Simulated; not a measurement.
**AlN: short molecular dynamics of a 24-atom cell**

How do the atoms of AlN (rocksalt) move when started on their sites? Runs: r2SCAN, 40 steps of 2 fs under a Langevin thermostat and barostat at 100 K; PBEsol, 30 steps of 3 fs under a Langevin thermostat at 1300 K. The cell is a 2×2×3 supercell of the structure relaxed with r2SCAN.

All numbers below are computed with an electronic-structure code (DFT, plane waves, PAW, no spin polarisation).

### 1 The starting structure

The cell holds 24 atoms (Al12N12): a = 5.710 Å, b = 5.710 Å, c = 8.565 Å, α = 60.00°, β = 60.00°, γ = 60.00°.

Structure file:

```xyz
24
Lattice="0.0000 4.0377 4.0377 4.0377 0.0000 4.0377 6.0566 6.0566 0.0000" Properties=species:S:1:pos:R:3 pbc="T T T"
Al    0.0000    0.0000    0.0000
N     2.0189    2.0189    2.0189
Al    2.0189    2.0189    0.0000
N     4.0377    4.0377    2.0189
Al    4.0377    4.0377    0.0000
N     6.0566    6.0566    2.0189
Al    2.0189    0.0000    2.0189
N     4.0377    2.0189    4.0377
Al    4.0377    2.0189    2.0189
N     6.0566    4.0377    4.0377
Al    6.0566    4.0377    2.0189
N     8.0755    6.0566    4.0377
Al    0.0000    2.0189    2.0189
N     2.0189    4.0377    4.0377
Al    2.0189    4.0377    2.0189
N     4.0377    6.0566    4.0377
Al    4.0377    6.0566    2.0189
N     6.0566    8.0755    4.0377
Al    2.0189    2.0189    4.0377
N     4.0377    4.0377    6.0566
Al    4.0377    4.0377    4.0377
N     6.0566    6.0566    6.0566
Al    6.0566    6.0566    4.0377
N     8.0755    8.0755    6.0566
```

### 2 Run 1: r2SCAN

Input file input.yaml:

```yaml
crystal:
  lattice:
    - [0.0, 4.0377368908, 4.0377368908]
    - [4.0377368908, 0.0, 4.0377368908]
    - [6.0566053362, 6.0566053362, 0.0]
  atoms:
    - { symbol: Al, position: [0.0, 0.0, 0.0] }
    - { symbol: "N", position: [0.25, 0.25, 0.1666666667] }
    - { symbol: Al, position: [0.0, 0.0, 0.3333333333] }
    - { symbol: "N", position: [0.25, 0.25, 0.5] }
    - { symbol: Al, position: [0.0, 0.0, 0.6666666667] }
    - { symbol: "N", position: [0.25, 0.25, 0.8333333333] }
    - { symbol: Al, position: [0.0, 0.5, 0.0] }
    - { symbol: "N", position: [0.25, 0.75, 0.1666666667] }
    - { symbol: Al, position: [0.0, 0.5, 0.3333333333] }
    - { symbol: "N", position: [0.25, 0.75, 0.5] }
    - { symbol: Al, position: [0.0, 0.5, 0.6666666667] }
    - { symbol: "N", position: [0.25, 0.75, 0.8333333333] }
    - { symbol: Al, position: [0.5, 0.0, 0.0] }
    - { symbol: "N", position: [0.75, 0.25, 0.1666666667] }
    - { symbol: Al, position: [0.5, 0.0, 0.3333333333] }
    - { symbol: "N", position: [0.75, 0.25, 0.5] }
    - { symbol: Al, position: [0.5, 0.0, 0.6666666667] }
    - { symbol: "N", position: [0.75, 0.25, 0.8333333333] }
    - { symbol: Al, position: [0.5, 0.5, 0.0] }
    - { symbol: "N", position: [0.75, 0.75, 0.1666666667] }
    - { symbol: Al, position: [0.5, 0.5, 0.3333333333] }
    - { symbol: "N", position: [0.75, 0.75, 0.5] }
    - { symbol: Al, position: [0.5, 0.5, 0.6666666667] }
    - { symbol: "N", position: [0.75, 0.75, 0.8333333333] }
kpoints:
  mp_grid: { grid: [4, 4, 2] }
hamiltonian:
  xc: r2scan
scf:
  occupations: { method: fermi_dirac, width: 0.02 }
md:
  ensemble: npt_langevin
  temperature: 100
  timestep: 2.0
  n_steps: 40
  initial_velocities: maxwell_boltzmann
  seed: 5739
```

Started as:

```sh
dft run input.yaml --threads 4 --pin off --max-ram 3686MiB --backend cpu --events-out ev --progress --plain --runs-dir out
```

Log:

```text
Warning: md: disabling space-group detection — thermal motion breaks the input geometry's symmetry, so no spatial operation reduces the k-mesh or symmetrises the density; time reversal is kept, so that k and −k are solved as one point where they differ and the mesh holds both, and exact exchange and, on two spinor components, a DFT+U term hold to it where the run has them: on two components no moment then forms, and a state that bears one, which a typed moment (crystal.atoms[].spin; refused beside efield: under a hybrid functional) reaches, can lie lower, under hf by electronvolts; crystal.symmetry.detect: false (a key that needs symmetry detection or time reversal refuses this as the deck is read) with time_reversal: false beside it drops time reversal too
Warning: RAYON_NUM_THREADS=4 ignored (pool sized by the plan → 4); use --threads N
Engine: dft, aarch64-unknown-linux-gnu
Pseudopotentials: kind: paw
Pseudopotential: Al, paw, valence charge 3, recommended cutoff 500 eV (meta_gga), Al.paw
Pseudopotential: N, paw, valence charge 5, recommended cutoff 500 eV (meta_gga), N.paw
Functional definition: r2SCAN
  parameter k0 = 0.174
  parameter k1 = 0.065
  parameter a1 = 4.9479
  exchange = r2scan_x(k0 = k0, k1 = k1, a1 = a1)
  correlation = r2scan_c
Crystal: 24 atoms, lattice volume = 197.486 Å³
Basis set: ecut = 500 eV (smoothed over ±3.0 %; plane waves to 520.2 eV, density to 2080.8 eV), 5331 PW (Γ), exchange–correlation on 180×180×256 points (64 copies of the dense FFT grid, shifted against one another)
Bands: 72, of which v1, the nominal top of the filled ones, is band 48 counted from 1 (47 counted from 0)
Symmetry: 1 space group operations
k-points: 20 of 32 (time reversal used)
Non-local potential: Al, projectors of the file, l = 0: 2, l = 1: 2, l = 2: 1
Non-local potential: N, projectors of the file, l = 0: 2, l = 1: 2, l = 2: 1
PAW form: soft (Blöchl's): semilocal exchange-correlation on the pseudo side does not see the compensation charge
PAW frozen core: Al, regenerated for the run's functional (the file was generated under x = pbe(κ = 0.804, μ = 0.2195149727645171), c = pbe(β = 0.06672455060314922))
PAW frozen core: N, regenerated for the run's functional (the file was generated under x = pbe(κ = 0.804, μ = 0.2195149727645171), c = pbe(β = 0.06672455060314922))
PAW one-centre angular grid: Al, 302 points (default); XC on 160 Gauss nodes
PAW one-centre angular grid: N, 302 points (default); XC on 160 Gauss nodes
Initial density: superposition of atomic densities (neutral atoms: chi_scale 0, normalization atom), corrected by the library's trained network
Initial wavefunctions: pseudopotential atomic-orbital guess
Functional: x = r2scan, c = r2scan; τ floored in thin density (d = 2e-4 eV/Å³)
SCF iter   1: F=—  HF=-11136.165963 eV  |F-HF|=—  |Δ(HF+E_count)|=         —  Δρ=7.49e-3  dr2=1.12e-1  dr2_τ=2.02e0  ethr=1.77e-3  ⟨swp⟩=11.2  Hψ=8781  notcnv=0  defer=58
preconditioner: auto → Resta (q_TF=auto, 2.419 Å⁻¹)  ε∞=3.7  [insulator: Δε(μ)=5.490 eV  Ē_g=15.846 eV  σ=0.020 eV  W_gap=1.00  n_scr=44 (ndim 8)  ℏωp=25.9 eV  f_vac=0.000  D(μ)=0.00/eV (n_scr^D=0)  ε∞_Penn≈3.7]
SCF iter   2: F=—  HF=-11137.775397 eV  |F-HF|=—  |Δ(HF+E_count)|=    1.61e0  Δρ=6.60e-3  dr2=7.61e-2  dr2_τ=9.99e-4  ethr=1.17e-4  ⟨swp⟩=3.8  Hψ=2886  notcnv=0  defer=358
SCF iter   3: F=—  HF=-11137.774301 eV  |F-HF|=—  |Δ(HF+E_count)|=   1.10e-3  Δρ=3.21e-3  dr2=1.80e-2  dr2_τ=2.88e-3  ethr=7.93e-5  ⟨swp⟩=3.8  Hψ=2359  notcnv=0  defer=78
automatic band count: iteration 3 solves 58 bands in place of 72: the levels show a gap, and the empty bands left out lie too high to hold charge; the band table lists the bands solved (type scf.n_extra_bands for more)
SCF iter   4: F=—  HF=-11137.772649 eV  |F-HF|=—  |Δ(HF+E_count)|=   1.65e-3  Δρ=5.00e-4  dr2=2.94e-4  dr2_τ=1.59e-4  ethr=1.87e-5  ⟨swp⟩=2.5  Hψ=2166  notcnv=0  defer=78
SCF iter   5: F=—  HF=-11137.772638 eV  |F-HF|=—  |Δ(HF+E_count)|=   1.14e-5  Δρ=1.91e-4  dr2=3.87e-5  dr2_τ=3.60e-6  ethr=3.06e-7  ⟨swp⟩=2.5  Hψ=1840  notcnv=0  defer=78
SCF iter   6: F=—  HF=-11137.772641 eV  |F-HF|=—  |Δ(HF+E_count)|=   3.44e-6  Δρ=3.29e-5  dr2=1.41e-6  dr2_τ=8.75e-8  ethr=4.03e-8  ⟨swp⟩=2.5  Hψ=1850  notcnv=0  defer=78
SCF iter   7: F=—  HF=-11137.772688 eV  |F-HF|=—  |Δ(HF+E_count)|=   4.65e-5  Δρ=5.01e-6  dr2=4.74e-8  dr2_τ=5.20e-9  ethr=1.47e-9  ⟨swp⟩=2.6  Hψ=2262  notcnv=0  defer=78
SCF iter   8: F=-11137.772688 eV  HF=-11137.772688 eV  |F-HF|=3.42e-10  |Δ(HF+E_count)|=   1.02e-9  Δρ=8.26e-7  dr2=1.17e-9  dr2_τ=8.99e-11  ethr=2.50e-11  ⟨swp⟩=4.0  Hψ=3871  notcnv=0
SCF 1 converged in 8 iterations: F = -11137.772688 eV  dr2 = 1.17e-9
md step     0: t =     0.00 fs  T =    95.8 K  F+E_penalty+E_count = -11137.77268753 eV  E_kin = 0.297298 eV  conserved = -11137.52093787 eV  P_inst = 0.1576 GPa  V = 197.4855 Å³  selection 1  (8 SCF iters)
[... from here on, the SCF cycles and remarks between the steps are left out, and one step in 2 is shown ...]
md step     1: t =     2.00 fs  T =    98.4 K  F+E_penalty+E_count = -11137.76187423 eV  E_kin = 0.305202 eV  conserved = -11137.52107416 eV  P_inst = 0.1863 GPa  V = 197.4867 Å³  selection 1  (6 SCF iters)
md step     3: t =     6.00 fs  T =    74.8 K  F+E_penalty+E_count = -11137.68360667 eV  E_kin = 0.231960 eV  conserved = -11137.52022874 eV  P_inst = 0.1958 GPa  V = 197.5857 Å³  selection 1  (6 SCF iters)
md step     5: t =    10.00 fs  T =    40.5 K  F+E_penalty+E_count = -11137.58916666 eV  E_kin = 0.125574 eV  conserved = -11137.51909685 eV  P_inst = 0.1135 GPa  V = 197.7727 Å³  selection 1  (5 SCF iters)
md step     7: t =    14.00 fs  T =    33.1 K  F+E_penalty+E_count = -11137.54069446 eV  E_kin = 0.102663 eV  conserved = -11137.51913959 eV  P_inst = 0.0136 GPa  V = 197.9380 Å³  selection 1  (5 SCF iters)
md step     9: t =    18.00 fs  T =    44.6 K  F+E_penalty+E_count = -11137.54133179 eV  E_kin = 0.138251 eV  conserved = -11137.51990792 eV  P_inst = -0.1348 GPa  V = 198.0708 Å³  selection 1  (5 SCF iters)
md step    11: t =    22.00 fs  T =    51.5 K  F+E_penalty+E_count = -11137.54689167 eV  E_kin = 0.159883 eV  conserved = -11137.52016013 eV  P_inst = -0.2315 GPa  V = 198.1246 Å³  selection 1  (5 SCF iters)
md step    13: t =    26.00 fs  T =    52.3 K  F+E_penalty+E_count = -11137.54342580 eV  E_kin = 0.162317 eV  conserved = -11137.52004245 eV  P_inst = -0.1955 GPa  V = 198.0822 Å³  selection 1  (5 SCF iters)
md step    15: t =    30.00 fs  T =    56.0 K  F+E_penalty+E_count = -11137.53211367 eV  E_kin = 0.173662 eV  conserved = -11137.51986971 eV  P_inst = -0.2260 GPa  V = 198.1103 Å³  selection 1  (5 SCF iters)
md step    17: t =    34.00 fs  T =    55.4 K  F+E_penalty+E_count = -11137.52337661 eV  E_kin = 0.171787 eV  conserved = -11137.51980928 eV  P_inst = -0.2091 GPa  V = 198.1051 Å³  selection 1  (5 SCF iters)
md step    19: t =    38.00 fs  T =    61.7 K  F+E_penalty+E_count = -11137.53315978 eV  E_kin = 0.191434 eV  conserved = -11137.51989497 eV  P_inst = -0.1646 GPa  V = 198.0637 Å³  selection 1  (5 SCF iters)
md step    21: t =    42.00 fs  T =    74.6 K  F+E_penalty+E_count = -11137.55710860 eV  E_kin = 0.231336 eV  conserved = -11137.52040782 eV  P_inst = -0.1507 GPa  V = 198.0341 Å³  selection 1  (5 SCF iters)
md step    23: t =    46.00 fs  T =    78.7 K  F+E_penalty+E_count = -11137.56954010 eV  E_kin = 0.244009 eV  conserved = -11137.52035966 eV  P_inst = -0.0392 GPa  V = 197.9299 Å³  selection 1  (5 SCF iters)
md step    24: t =    48.00 fs  T =    75.0 K  F+E_penalty+E_count = -11137.57722787 eV  E_kin = 0.232691 eV  conserved = -11137.52020345 eV  P_inst = -0.0010 GPa  V = 197.8800 Å³  selection 1  (5 SCF iters)
[... 5 lines left out ...]
Step cancelled. What follows is not a result of the run: it is the report of the last solve that finished, which converged after 5 SCF iterations.
Free energy (F): -11137.577228 eV
Harris-Foulkes:  -11137.577228 eV  (|F-HF|=2.27e-9)
Internal energy: -11137.577228 eV  (E = F + TS)
E sigma→0 (E₀):  -11137.577228 eV
Fermi energy:    13.817399 eV
--- Per-component energies (eV) ---
  E_band       = 423.278513
  E_kinetic    = 1971.376771
  E_local      = -2040.045684  (includes V_loc(G=0)·N_el)
  E_nonlocal   = 636.744179
  E_hartree    = 755.538528
  E_xc         = -1203.061749
  E_vxc        = -1454.508097  (∫ρ·V_xc dr)
  E_paw        = -7225.868929  (= ΣΔE_a)
  E_vpaw       = -278.869699  (= ΣTr[D̂ρ^β])
  E_aug_tail   = 0.000129  (compensation charges beyond the density's cutoff)
  E_vtau       = 77.504108  (kinetic-family band-sum trace: ∫τ·v_τ [+ j·A + Jᵃ·Aᵃ] dr)
  E_ewald      = -4031.184401
  E_core_change = -1.076072  (= ΣΔE_core)
  E_smearing   = -0.000000  (= −TS)
  E_closure    = -0.000000  (closes the sum)
  Σ components = -11137.577228   (vs F -11137.577228, Δ=0.00e0)
--- Forces (eV/Å), atoms counted from 1 ---
  atom   1  Al    -0.30805773     0.04706079     0.23803172
  atom   2  N      0.28862166     0.29911667    -0.10085635
  atom   3  Al    -0.09171941     0.06283459    -0.06305058
  atom   4  N      0.02024905     0.44825373     0.15444681
  atom   5  Al     0.41586505    -0.09372816    -0.19950980
  atom   6  N     -0.43831483    -0.23384071     0.03459794
  atom   7  Al     0.12433745     0.32224605    -0.07387306
  atom   8  N      0.41085770    -0.50603799     0.33376866
  atom   9  Al    -0.10918270    -0.20621849    -0.27246248
  atom  10  N      0.04967165    -0.63001342     0.27174579
  atom  11  Al    -0.44478041     0.42254720    -0.63825656
  atom  12  N     -0.53257495    -0.01036104    -0.06599942
  atom  13  Al     0.29520681    -0.33110212    -0.23117446
  atom  14  N      0.11994944     1.14061762    -0.16300640
  atom  15  Al    -0.10889808     0.05435800     0.06193707
  atom  16  N     -0.19740859    -0.06649116    -0.20760297
  atom  17  Al     0.18991088     0.00430775    -0.06000432
  atom  18  N     -0.41047294    -0.21800530     0.18174854
  atom  19  Al     0.42160019    -0.13654578    -0.24467530
  atom  20  N      0.23600927    -0.06563219     0.20862803
  atom  21  Al    -0.12841871     0.13344916     0.46103054
  atom  22  N      0.06268894    -0.12335985    -0.22535155
  atom  23  Al    -0.26816864    -0.00379872     0.07006886
  atom  24  N      0.40302998    -0.30971524     0.52982828
  max |Σ_I F_I| component: 5.86e-5 eV/Å
--- Stress (GPa, compression-positive) ---
       -0.194863       0.066092      -0.022265
        0.066092      -0.025273       0.002103
       -0.022264       0.002102      -0.159681
  P = ⅓ Tr σ = -0.1266 GPa (-1.266 kbar)
--- Band table (eV; the first three rows and the last of 20) ---
[... 4 lines left out ...]
End of that report.
Error: SIGTERM received: cancelled by the caller after 2 completed SCF iterations
```

Wall time 7.6 min (4 threads of Arm Neoverse N1, shared host).

### 3 What the atoms did

The run was stopped at its time limit after 24 steps, short of the number asked for. What follows covers the steps that were done.

Every step; energies are changes from step 0; msd is the mean square displacement from the start, the centre of mass held:

```
time (fs)  T (K)  potential energy change (meV/atom)  conserved energy change (meV/atom)  volume (Å³/atom)  pressure (GPa)  msd Al (Å²)  msd N (Å²)
      0.0     96                                 0.0                                0.00              8.23             0.2        0.000       0.000
      2.0     98                                 0.5                               -0.01              8.23             0.2        0.000       0.000
      4.0     94                                 1.8                                0.01              8.23             0.2        0.000       0.000
      6.0     75                                 3.7                                0.03              8.23             0.2        0.000       0.000
      8.0     57                                 5.8                                0.06              8.24             0.2        0.001       0.001
     10.0     40                                 7.6                                0.08              8.24             0.1        0.001       0.001
     12.0     32                                 9.0                                0.08              8.24             0.1        0.001       0.001
     14.0     33                                 9.7                                0.07              8.25             0.0        0.001       0.001
     16.0     38                                 9.8                                0.06              8.25            -0.1        0.002       0.001
     18.0     45                                 9.6                                0.04              8.25            -0.1        0.002       0.001
     20.0     48                                 9.5                                0.04              8.25            -0.2        0.002       0.001
     22.0     52                                 9.4                                0.03              8.26            -0.2        0.002       0.001
     24.0     52                                 9.5                                0.03              8.25            -0.2        0.002       0.001
     26.0     52                                 9.6                                0.04              8.25            -0.2        0.002       0.001
     28.0     52                                 9.8                                0.04              8.25            -0.2        0.002       0.001
     30.0     56                                10.0                                0.04              8.25            -0.2        0.002       0.001
     32.0     52                                10.2                                0.05              8.25            -0.2        0.002       0.001
     34.0     55                                10.4                                0.05              8.25            -0.2        0.002       0.001
     36.0     56                                10.3                                0.05              8.25            -0.2        0.002       0.001
     38.0     62                                10.0                                0.04              8.25            -0.2        0.002       0.001
     40.0     72                                 9.5                                0.02              8.25            -0.2        0.002       0.001
     42.0     75                                 9.0                                0.02              8.25            -0.2        0.001       0.001
     44.0     79                                 8.7                                0.02              8.25            -0.1        0.001       0.001
     46.0     79                                 8.5                                0.02              8.25             0.0        0.001       0.001
     48.0     75                                 8.1                                0.03              8.25             0.0        0.001       0.001
```

time (fs), T (K) and a bar:
```
      0.0         96 #############################
      2.0         98 ##############################
      4.0         94 ############################
      6.0         75 ###################
      8.0         57 ###########
     10.0         40 ####
     12.0         32 
     14.0         33 
     16.0         38 ###
     18.0         45 ######
     20.0         48 #######
     22.0         52 #########
     26.0         52 #########
     28.0         52 #########
     30.0         56 ###########
     32.0         52 #########
     34.0         55 ##########
     36.0         56 ###########
     38.0         62 #############
     40.0         72 ##################
     42.0         75 ###################
     44.0         79 #####################
     46.0         79 #####################
     48.0         75 ###################
```

(Part 1 of 2 ends here.)
